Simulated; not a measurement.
Method: DFT PBE, scalar-relativistic, plane waves, PAW. Cutoff 420 eV, Γ-centred meshes of about 0.25 Å⁻¹ or finer for metals and 0.3 Å⁻¹ for insulators (2π included), Gaussian smearing. No spin polarisation.

All energies are static (0 K, no zero-point motion).

Compare these two cells of Mg₃BeTe₄, each relaxed at this level.

A.

```yaml
crystal:
  lattice:
    - [4.39857, 0.00000, 0.00000]
    - [0.00000, 4.39857, 0.00000]
    - [0.00000, 0.00000, 12.92272]
  atoms:
    - { symbol: Mg, position: [0.50000, 0.50000, 0.76546] }
    - { symbol: Mg, position: [0.50000, 0.50000, 0.23454] }
    - { symbol: Mg, position: [0.00000, 0.00000, 0.50000] }
    - { symbol: Be, position: [0.00000, 0.00000, 0.00000] }
    - { symbol: Te, position: [0.50000, 0.00000, 0.89963] }
    - { symbol: Te, position: [0.00000, 0.50000, 0.10036] }
    - { symbol: Te, position: [0.00000, 0.50000, 0.63278] }
    - { symbol: Te, position: [0.50000, 0.00000, 0.36722] }
```

B.

```yaml
crystal:
  lattice:
    - [-3.15436, 3.15436, 6.26265]
    - [3.15436, -3.15436, 6.26265]
    - [3.15436, 3.15436, -6.26265]
  atoms:
    - { symbol: Mg, position: [0.25000, 0.75000, 0.50000] }
    - { symbol: Mg, position: [0.75000, 0.25000, 0.50000] }
    - { symbol: Mg, position: [0.50000, 0.50000, 0.00000] }
    - { symbol: Be, position: [0.00000, 0.00000, 0.00000] }
    - { symbol: Te, position: [0.65810, 0.65810, 0.54700] }
    - { symbol: Te, position: [0.11110, 0.11110, 0.45300] }
    - { symbol: Te, position: [0.34190, 0.88889, 0.00000] }
    - { symbol: Te, position: [0.88889, 0.34190, 0.00000] }
```

Problem. Which form is favoured at zero pressure, and by what margin per atom?

Solution. B is lower, by 22 meV/atom. A has Mg and Be ordered on zinc blende sites, space group P-4m2 (No. 115), 31.3 Å³/atom and a gap of 2.29 eV on its mesh; B has Mg and Be ordered on zinc blende sites, space group I-42m (No. 121), 31.2 Å³/atom and a gap of 2.41 eV. Counting Te atoms around Be and Mg (those within 1.25 times the shortest such distance or 1.15 times the sum of covalent radii), A and B both have Mg 4, Be 4. Both come from trial cells of a structure search.

Spin–orbit coupling, which can matter for Te, is left out. Kohn–Sham gaps at this level usually fall short of measured ones. The missing spin–orbit coupling can work the other way here. With atoms moved at random, B came back. A had no clear such test and can be a saddle point.

Run times: of two of the runs behind this (PBE cell relaxation; inputs of 8 atoms), the shorter needed 60 s of wall time and the longer 73 s, on one thread of Intel Xeon 6975P-C (Granite Rapids). Launch command: `dft run input.yaml --threads 1 --pin off --max-ram 2560MiB --backend cpu --events-out ev --progress --plain --runs-dir out`. The hosts were shared, so the times are rough. The program was a development build.
